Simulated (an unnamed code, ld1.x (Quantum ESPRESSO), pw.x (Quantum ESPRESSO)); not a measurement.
**Al: does the PAW potential hold in the solid?**

```
Element                 : aluminium
Generator               : ld1.x (Quantum ESPRESSO) 7.5
Type                    : PAW
Functional              : PBE
Relativity              : scalar-relativistic
Frozen core             : [Ne]
Valence charge          : 3
Reference configuration : 3s1 3p0 (charge +2)
Partial waves           : 3s (bound): rcut 1.60, rcutus 2.05 bohr; 3s channel at 3 Ry: rcut 1.60, rcutus 2.05 bohr; 3p (bound, empty): rcut 1.95, rcutus 2.20 bohr; 3p channel at -0.75 Ry: rcut 1.95, rcutus 2.20 bohr; 3d channel at 0.05 Ry: rcut 1.85, rcutus 2.15 bohr; 3d channel at 1.95 Ry: rcut 1.85, rcutus 2.15 bohr
Local potential         : all-electron potential smoothed inside 1.70 bohr (lloc = -1)
Core correction         : Bessel-smoothed model core inside 1.00 bohr
Augmentation charge     : PSQ, radius 1.80 bohr
```

Atomic tests: cutoffs needed: 6 Ry and 8 Ry (the cutoffs (Ry, on a coarse ladder) from which the occupation-weighted sum of valence levels, in a spherical-Bessel basis at the reference potential, stays within 10 and 1 mRy of its value at 400 Ry); ghost test: no extra level below or beside the all-electron valence levels (s, p, d, f tested) (spherical-Bessel basis up to 400 Ry, 20 bohr box); largest excitation error: -14 meV (all-electron minus pseudo) for 3s2 3p1, out of 7 test configurations.

Crystal test: bcc Al in pw.x 7.5, no spin, 14³ k-points, Fermi–Dirac smearing 0.01 Ry, cutoffs 40/320 Ry. The reference is all-electron LAPW (unnamed code) with the same functional, mesh and smearing; V0 and B0 come from Birch–Murnaghan fits to the pressures at five volumes. Errors are pseudo minus all-electron; Δ is the rms difference of the E(V) curves that follow from these fits, minima aligned, over ±6 % about the mean V0. Mesh and smearing are coarse, so the numbers serve the comparison and aren't converged zero-temperature values; the lattice is a test structure that the element need not adopt.

```json
{"V (Å³/atom)": "16.098", "P all-electron (GPa)": "4.02", "P pseudo (GPa)": "4.37"}
{"V (Å³/atom)": "16.521", "P all-electron (GPa)": "1.91", "P pseudo (GPa)": "2.22"}
{"V (Å³/atom)": "16.945", "P all-electron (GPa)": "0.07", "P pseudo (GPa)": "0.35"}
{"V (Å³/atom)": "17.369", "P all-electron (GPa)": "-1.53", "P pseudo (GPa)": "-1.29"}
{"V (Å³/atom)": "17.792", "P all-electron (GPa)": "-2.94", "P pseudo (GPa)": "-2.73"}
```

All-electron: a0 = 3.237 Å (V0 = 16.96 Å³/atom), B0 = 68.4 GPa.

Pseudopotential: mean pressure error (GPa): +0.28; a0 (Å): 3.242; a0 error (%): +0.13; B0 error (%): +0.2; Δ (meV/atom): 1.0.

**Question.** At the middle volume, how do free energy and pressure move when the wave cutoff is lowered (ecutrho held at 320 Ry)?

**Answer.**

```
cutoff (Ry)  shift of F (meV/atom)  shift of P (GPa)
         18                   +4.1             -0.11
         24                   +2.0             +0.01
         32                   +0.7             -0.03
```

The run at the middle volume (104 k-points, 6 iterations) took about 7.2 s on one core of a shared host (Neoverse-V1, 32 threads, 247 GiB, load 20).
